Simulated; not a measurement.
# Calculated with an electronic-structure code: SiMo₃, settings compared

input.yaml:

```yaml
crystal:
  lattice:
    - [4.887136, 0.0, 0.0]
    - [0.0, 4.887136, 0.0]
    - [0.0, 0.0, 4.887136]
  atoms:
    - { symbol: Si, position: [0.0, 0.0, 0.0] }
    - { symbol: Si, position: [0.5, 0.5, 0.5] }
    - { symbol: Mo, position: [0.25, 0.0, 0.5] }
    - { symbol: Mo, position: [0.5, 0.75, 0.0] }
    - { symbol: Mo, position: [0.75, 0.0, 0.5] }
    - { symbol: Mo, position: [0.5, 0.25, 0.0] }
    - { symbol: Mo, position: [0.0, 0.5, 0.75] }
    - { symbol: Mo, position: [0.0, 0.5, 0.25] }
  symmetry: { tolerance: 0.0003 }
kpoints:
  mp_grid: { grid: [4, 4, 4], shift: [0, 0, 0] }
magnetization:
  spin_polarized: false
scf:
  occupations: { method: fermi_dirac }
hamiltonian:
  pseudopotentials: { kind: paw }
  xc: pbe
basis:
  ecutwfc: 420
output:
  forces: true
  stress: true
  eigenvalues: true
  write_density: true
  write_potential: true
  elf: true
  volumetric_format: npy
```

Launch command:

```bash
dft run input.yaml --threads 1 --pin off --max-ram 2560MiB --backend cpu --events-out ev --progress --plain --runs-dir out
```

Origin of the cell: a known structure type with other elements, at an estimated volume, so it need not be a known compound.

The smearing width isn't typed, so it takes its default of 0.1 eV.

Output of this run (shortened):

```
SCF iter   1: F=—  HF=-31010.244321 eV  Δρ=6.26e-3  dr2=2.83e-2
SCF iter   2: F=—  HF=-31010.239858 eV  Δρ=3.32e-3  dr2=8.39e-3
SCF iter   3: F=—  HF=-31010.238011 eV  Δρ=4.33e-4  dr2=9.54e-5
SCF iter   4: F=—  HF=-31010.238002 eV  Δρ=7.21e-5  dr2=5.23e-6
SCF iter   5: F=—  HF=-31010.238001 eV  Δρ=1.44e-5  dr2=1.48e-7
SCF iter   6: F=-31010.238001 eV  HF=-31010.238001 eV  Δρ=2.67e-6  dr2=4.66e-9
SCF 1 converged in 6 iterations: F = -31010.238001 eV  dr2 = 4.66e-9
SCF converged after 6 iterations
Free energy (F): -31010.238001 eV
Harris-Foulkes:  -31010.238001 eV  (|F-HF|=1.31e-10)
Internal energy: -31010.089674 eV  (E = F + TS)
E sigma→0 (E₀):  -31010.163838 eV
Entropy (-TS):   -0.148327 eV (-18.541 meV/atom)
Fermi energy:    19.746152 eV
--- Per-component energies (eV) ---
  E_band       = -341.241720
  E_kinetic    = 2746.794978
  E_local      = -5512.290216  (includes V_loc(G=0)·N_el)
  E_nonlocal   = 908.472942
  E_hartree    = 1932.298298
  E_xc         = -1218.565372
  E_vxc        = -1477.573149  (∫ρ·V_xc dr)
  E_paw        = -20235.095773  (= ΣΔE_a)
  E_vpaw       = -871.242692  (= ΣTr[D̂ρ^β])
  E_aug_tail   = 0.000336  (compensation charges beyond the density's cutoff)
  E_ewald      = -9631.704867
  E_smearing   = -0.148327  (= −TS)
  Σ components = -31010.238001   (vs F -31010.238001, Δ=0.00e0)
--- Forces (eV/Å), atoms counted from 1 ---
  atom   1  Si    -0.000000     0.000000     0.000000
  atom   2  Si    -0.000000     0.000000     0.000000
  atom   3  Mo     0.000000     0.000000     0.000000
  atom   4  Mo    -0.000000    -0.000000     0.000000
  atom   5  Mo     0.000000    -0.000000     0.000000
  atom   6  Mo     0.000000     0.000000     0.000000
  atom   7  Mo    -0.000000     0.000000     0.000000
  atom   8  Mo    -0.000000     0.000000    -0.000000
  max |Σ_I F_I| component: 1.21e-17 eV/Å
--- Stress (GPa, compression-positive) ---
        3.874206       0.000000       0.000000
        0.000000       3.874206       0.000000
        0.000000      -0.000000       3.874206
  P = ⅓ Tr σ = 3.8742 GPa (38.742 kbar)
```

The same input was run again with these changes:

1. `basis.xc_grid` default → 2
2. `hamiltonian.xc` pbe → pbesol
3. `scf.eigensolver.kind` default → davidson; `scf.mixing.preconditioner` default → kerker_dos; `hamiltonian.hubbard` default → { sites: [{ species: Mo, l: d, u_eff: 4.0 }], double_counting: amf }
4. `output.stress` misspelt as stresss; `scf.max_iter` default → 75

```tsv
run	end	SCF iterations	P (GPa)	max force component (eV/Å)	moment (μB)	ΔE(σ→0) (meV/atom)
base	converged	6	3.87	0.000	–	0
1	converged	6	3.87	0.000	–	0.00
2	converged	6	-3.21	0.000	–	–
3	converged	8	4.93	0.000	–	–
4	input refused	0	–	–	–	–
```

Energies are compared only where functional, datasets, charge and starting cell are the same.

Caveats of the base run: no moments, though an odd count or open d shells may carry them; the k mesh is coarse if the cell is a metal.

The base run took 6.2 s on 1 thread of Arm Neoverse V1, with other jobs on the host, peak memory 0.38 GiB, from the program's own first density.
